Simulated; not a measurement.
An ordered 4-atom cell of TlGaSe2 on the rocksalt lattice (R-3m), relaxed with r2SCAN. The symmetry is R-3m (No. 166, trigonal); conventional cell a = 3.829 Å, c = 23.089 Å, 24.44 Å³ an atom. Tl has 6 Se at 3.28 Å; Ga has 6 Se at 2.63 Å; Se has 3 Ga at 2.63 Å and 3 Tl at 3.28 Å.

```yaml
crystal:
  lattice:
    - [1.91471, 1.10546, 7.69645]
    - [-1.91471, 1.10546, 7.69645]
    - [0.00000, -2.21092, 7.69645]
  atoms:
    - { symbol: Tl, position: [0.00000, 0.00000, 0.00000] }
    - { symbol: Ga, position: [0.50000, 0.50000, 0.50000] }
    - { symbol: Se, position: [0.22817, 0.22817, 0.22817] }
    - { symbol: Se, position: [0.77183, 0.77183, 0.77183] }
```

3 runs of the program on this cell differ in the functional (and in the settings that go with it). Levels are in eV from each run's valence top; v1 is the last filled band, c1 the first empty one.

Run A, mean stress -3.4 GPa (compression positive):
```tsv
point	v5	v3	v1	c1	c2	c3
Γ	-2.44	-1.22	-1.04	1.82	2.29	3.96
T	-1.18	-1.10	0.00	0.20	2.70	4.30
H₂	-4.53	-3.56	-1.67	0.26	1.59	2.88
L	-4.60	-2.96	-1.35	-0.58	1.68	3.96
```

Run B, mean stress +1.6 GPa (compression positive):
```tsv
point	v5	v3	v1	c1	c2	c3
Γ	-2.42	-1.24	-1.07	1.93	2.41	4.02
T	-1.20	-1.13	0.00	0.37	2.81	4.36
H₂	-4.53	-3.55	-1.67	0.35	1.67	2.97
L	-4.59	-2.97	-1.37	-0.48	1.74	4.05
```

Run C, mean stress 0.0 GPa (compression positive):
```tsv
point	v5	v3	v1	c1	c2	c3
Γ	-2.46	-1.31	-1.14	2.29	2.89	4.38
T	-1.27	-1.19	0.00	0.81	3.29	4.74
H₂	-4.64	-3.64	-1.70	0.58	1.92	3.31
L	-4.71	-2.99	-1.43	-0.22	1.97	4.52
```

Problem. Match the runs to LDA, PBE, r2SCAN.

Solution. A is LDA, B is PBE, C is r2SCAN. In order of the gap: LDA none (overlap 0.58), PBE none (overlap 0.48), r2SCAN none (overlap 0.22) eV. The stress vanishes for r2SCAN, which relaxed the cell.

Values at 0 K without nuclear motion; spin polarisation is off, and the phase may be a hypothetical one.

No spin-orbit coupling is included; it can move band edges with weight on the heavy atoms by tenths of an eV.

Where bands overlap, v1 and c1 are numbered by the electron count and aren't everywhere filled or empty.

Where bands overlap the cell is a metal at that level, and these k meshes limit energies, forces and stress.

Wall-clock times with 4 atoms in the input: LDA single point, 15 s; PBE band structure, 19 s; r2SCAN single point, 35 s; PBE relaxation, 2.3 min; r2SCAN relaxation, 2.4 min. They ran on 2 threads of Arm Neoverse N1. Launch command: `dft run input.yaml --threads 2 --pin off --max-ram 2211MiB --backend cpu --events-out ev --progress --plain --runs-dir out`. This isn't a like-for-like benchmark. The hosts were shared, and the program was a development build.
